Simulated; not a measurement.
Single points with r2SCAN, PAW, spin-restricted, at the geometries given.

Task: Rank them by pressure, from most stretched to most compressed.
A.
PbSe (500 eV, 7×7×7 mesh on the cell that ran, as a rule the primitive one, fermi-dirac 0.1 eV)
```cif
data_structure
_symmetry_space_group_name_H-M 'Fm-3m'
_symmetry_Int_Tables_number 225
_cell_length_a 6.1260
_cell_length_b 6.1260
_cell_length_c 6.1260
_cell_angle_alpha 90.000
_cell_angle_beta 90.000
_cell_angle_gamma 90.000
_cell_volume 229.89
loop_
_atom_site_label
_atom_site_type_symbol
_atom_site_symmetry_multiplicity
_atom_site_Wyckoff_symbol
_atom_site_fract_x
_atom_site_fract_y
_atom_site_fract_z
_atom_site_occupancy
Se1 Se 4 b 0.50000 0.00000 0.00000 1
Pb1 Pb 4 a 0.00000 0.00000 0.00000 1
```
B.
YTl (500 eV, 10×10×10 mesh on the cell that ran, as a rule the primitive one, fermi-dirac 0.1 eV)
```cif
data_structure
_symmetry_space_group_name_H-M 'Fm-3m'
_symmetry_Int_Tables_number 225
_cell_length_a 5.9886
_cell_length_b 5.9886
_cell_length_c 5.9886
_cell_angle_alpha 90.000
_cell_angle_beta 90.000
_cell_angle_gamma 90.000
_cell_volume 214.77
loop_
_atom_site_label
_atom_site_type_symbol
_atom_site_symmetry_multiplicity
_atom_site_Wyckoff_symbol
_atom_site_fract_x
_atom_site_fract_y
_atom_site_fract_z
_atom_site_occupancy
Y1 Y 4 b 0.50000 0.00000 0.00000 1
Tl1 Tl 4 a 0.00000 0.00000 0.00000 1
```
C.
Th (500 eV, 10×10×10 mesh on the cell that ran, as a rule the primitive one, fermi-dirac 0.1 eV)
```
Th
1.0
    -2.35928    2.35928    2.35928
     2.35928   -2.35928    2.35928
     2.35928    2.35928   -2.35928
Th
1
Direct
  0.00000 0.00000 0.00000
```

Result: C (-12.1 GPa), A (1.3 GPa), B (8.6 GPa).

Origins: PbSe, a known structure type with other elements, at an estimated volume; YTl, a known structure type with other elements, at an estimated volume; Th, a known structure type with other elements, at an estimated volume. Caveats for one or more cells: many states at the Fermi level without spin polarisation, so a magnetic state may lie lower.

Time and hardware: 3 timed runs behind this took 15 to 18 s of wall time each, on one thread (processor not recorded). The program was a development build.
